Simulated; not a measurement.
Input

```yaml
crystal:
  lattice:
    - [2.6085534216, 0.0, 0.0]
    - [0.0, 2.6085534216, 0.0]
    - [0.0, 0.0, 2.6085534216]
  atoms:
    - { symbol: Mo, position: [0.0, 0.0, 0.0] }
hamiltonian:
  xc: pbesol
  pseudopotentials:
    kind: paw
    paw:
      Mo: "pseudopotentials/Mo.paw"
basis:
  ecutwfc: 420
  fft_grid_basis: typed
kpoints:
  mp_grid: { grid: [14, 14, 14], shift: [0, 0, 0] }
magnetization:
  spin_polarized: false
scf:
  occupations: { method: fermi_dirac, width: 0.1 }
  lower_state_search: "off"
output:
  stress: true
  write_density: true
  write_potential: true
  elf: true
  volumetric_format: npy
```

and its output:

```
Warning: the record states the generating functional pbe (its physics header spells it `PBE`), which answers neither for hamiltonian.xc's functional nor for the pbesol family's — results may be inconsistent (PPs are generated against a specific XC)
Engine: dft, aarch64-unknown-linux-gnu
Pseudopotentials: kind: paw
Pseudopotential: Mo, paw, valence charge 14, recommended cutoff 420 eV (normal) 
Functional definition: PBEsol
  exchange = pbesol_x
  correlation = pbesol_c
Crystal: 1 atoms, lattice volume = 17.750 Å³
Basis set: ecut = 420 eV, 365 PW (Γ)
Bands: 11, of which v1, the nominal top of the filled ones, is band 7 counted from 1 (6 counted from 0)
Symmetry: 48 space group operations
Space group: Pm-3m (ITA 221), of the structure as read, at distance tolerance 2.6e-5 Å
k-points: 120 of 2744
Non-local potential: Mo, projectors of the file, l = 0: 3, l = 1: 2, l = 2: 2, l = 3: 1
PAW form: soft (Blöchl's): semilocal exchange-correlation on the pseudo side does not see the compensation charge
PAW frozen core: Mo, regenerated for the run's functional, and the local potential with it (the file was generated under x = pbe(κ = 0.804, μ = 0.2195149727645171), c = pbe(β = 0.06672455060314922))
PAW one-centre angular grid: Mo, 590 points (default); XC on 64 Gauss nodes
Initial density: superposition of atomic densities (neutral atoms: chi_scale 0, normalization atom), corrected by the library's trained network
Initial wavefunctions: pseudopotential atomic-orbital guess
Functional: x = pbesol(κ = 0.804, μ = 0.12345679012345678), c = pbesol(β = 0.046)
SCF iter   1: F=—  HF=-4896.267649 eV  |F-HF|=—  |Δ(HF+E_count)|=         —  Δρ=5.48e-3  dr2=4.21e-3  ethr=1.77e-3  ⟨swp⟩=5.0  Hψ=7731  notcnv=0
SCF iter   2: F=—  HF=-4896.266599 eV  |F-HF|=—  |Δ(HF+E_count)|=   1.05e-3  Δρ=2.75e-3  dr2=8.79e-4  ethr=3.01e-5  ⟨swp⟩=1.8  Hψ=2565  notcnv=0
SCF iter   3: F=—  HF=-4896.266443 eV  |F-HF|=—  |Δ(HF+E_count)|=   1.56e-4  Δρ=3.19e-4  dr2=1.14e-5  ethr=6.28e-6  ⟨swp⟩=2.1  Hψ=1672  notcnv=0
SCF iter   4: F=—  HF=-4896.266443 eV  |F-HF|=—  |Δ(HF+E_count)|=   5.72e-7  Δρ=2.82e-5  dr2=1.30e-7  ethr=8.16e-8  ⟨swp⟩=2.2  Hψ=1782  notcnv=0
iter 5 did not close the SCF: its close was put off for the readings that it lacked (scf_convergence_deferred on its scf_iter line)
SCF iter   5: F=-4896.266443 eV  HF=-4896.266443 eV  |F-HF|=1.71e-9  |Δ(HF+E_count)|=   4.01e-8  Δρ=4.94e-6  dr2=2.38e-9  ethr=9.25e-10  ⟨swp⟩=2.4  Hψ=2177  notcnv=0
SCF iter   6: F=-4896.266443 eV  HF=-4896.266443 eV  |F-HF|=9.09e-13  |Δ(HF+E_count)|=  8.36e-10  Δρ=1.60e-7  dr2=5.18e-13  ethr=1.70e-11  ⟨swp⟩=4.0  Hψ=6453  notcnv=0
SCF 1 converged in 6 iterations: F = -4896.266443 eV  dr2 = 5.18e-13
SCF converged after 6 iterations
Free energy (F): -4896.266443 eV
Harris-Foulkes:  -4896.266443 eV  (|F-HF|=9.09e-13)
Internal energy: -4896.227831 eV  (E = F + TS)
E sigma→0 (E₀):  -4896.247137 eV
Entropy (-TS):   -0.038613 eV (-38.613 meV/atom)
Fermi energy:    17.920680 eV
--- Per-component energies (eV) ---
  E_band       = -95.166088
  E_kinetic    = 440.601407
  E_local      = -936.829826  (includes V_loc(G=0)·N_el)
  E_nonlocal   = 146.746101
  E_hartree    = 313.702329
  E_xc         = -181.287444
  E_vxc        = -227.017616  (∫ρ·V_xc dr)
  E_paw        = -3144.459393  (= ΣΔE_a)
  E_vpaw       = -146.070851  (= ΣTr[D̂ρ^β])
  E_aug_tail   = 0.000038  (compensation charges beyond the density's cutoff)
  E_ewald      = -1534.910343
  E_core_change = 0.209299  (= ΣΔE_core)
  E_smearing   = -0.038613  (= −TS)
  E_closure    = 0.000000  (closes the sum)
  Σ components = -4896.266443   (vs F -4896.266443, Δ=0.00e0)
--- Stress (GPa, compression-positive) ---
       -8.443747       0.000000       0.000000
        0.000000      -8.443747       0.000000
        0.000000       0.000000      -8.443747
  P = ⅓ Tr σ = -8.4437 GPa (-84.437 kbar)
--- Band table (eV; the first three rows and the last of 120) ---
  k-point 0: bands = ["-43.1009", "-16.4108", "-16.4108", "-16.4108", "11.4309", "13.8085", "13.8085", "21.6961", "21.6961", "21.6961", "33.1825"]
  k-point 1: bands = ["-43.0916", "-16.4878", "-16.4043", "-16.4043", "11.5854", "13.8476", "13.9807", "21.4821", "21.4821", "21.7116", "32.4046"]
  k-point 2: bands = ["-43.0655", "-16.6998", "-16.3860", "-16.3860", "11.9993", "13.9591", "14.5027", "20.9319", "20.9319", "21.7552", "30.7971"]
  k-point 119: bands = ["-42.5459", "-17.4572", "-17.4572", "-17.4572", "14.2256", "14.2256", "14.2256", "24.1474", "24.1474", "25.6324", "30.4579"]
```

The PBEsol equation of state behind this took 0.95 s of wall time on 2 threads of Arm Neoverse V2. The host was shared, and the program was a development build.
